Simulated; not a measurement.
The elements of this relaxed trial crystal are hidden behind letters.

```
lattice vectors (Å)
   3.9084    0.0000    0.0000
  -1.9542    3.3848    0.0000
   0.0000    0.0000    9.6772
fractional positions
X 0.6667 0.3333 0.3739
X 0.3333 0.6667 0.6261
Z 0.0000 0.0000 0.0000
Q 0.6667 0.3333 0.8264
Q 0.3333 0.6667 0.1736
```

All numbers below come from an electronic-structure code, DFT PBE, scalar-relativistic, plane waves, PAW. Cutoff 420 eV, Γ-centred 12×12×4 mesh (5-atom cell), Gaussian smearing of 0.10 eV, no spin polarisation.

```
Space group                                : P-3m1 (No. 164)
Conventional cell                          : a = 3.908 Å, c = 9.677 Å
Volume per atom                            : 25.60 Å³
Density                                    : 6.07 g/cm³
Energy over the elements                   : −0.13 eV/atom
Gap on the 12×12×4 mesh of the 5-atom cell : 0 eV (a metal)
```

Energies are uncorrected and count from the elements' standard states at the same level.

Problem. X is a p-block element of period 5, Z is a p-block element of period 4 and Q is a p-block element of period 4. Which elements are they?

Solution. X = Sn, Z = Ge, Q = Se, so the formula is Sn2GeSe2. Density times volume gives a mean mass of 6.07 × 25.60/1.6605 = 93.6 u per atom, and this set has 93.6 u. Sn has 3 Se at 2.97 Å and 3 Sn at 3.32 Å; around Ge lie 6 Se at 2.81 Å; around Se lie 3 Ge at 2.81 Å and 3 Sn at 2.97 Å. Other sets within the hints have nearly the same mass, so mass alone doesn't settle it; this one was computed.

A later test with randomly moved atoms ended 17 meV/atom lower on a coarse mesh, in C2/m at a loose tolerance, which is no clear verdict on its stability.

Wall-clock times with 5 atoms in the input, where recorded: PBE single point, 2 s; PBE cell relaxation (2 runs), 32 to 47 s each. They ran on one thread of AMD EPYC 9R45 (Zen 5). Launch command: `dft run input.yaml --threads 1 --pin off --max-ram 2560MiB --backend cpu --events-out ev --progress --plain --runs-dir out`. Each time covers all that its run computed. The hosts were shared, and the program was a development build.
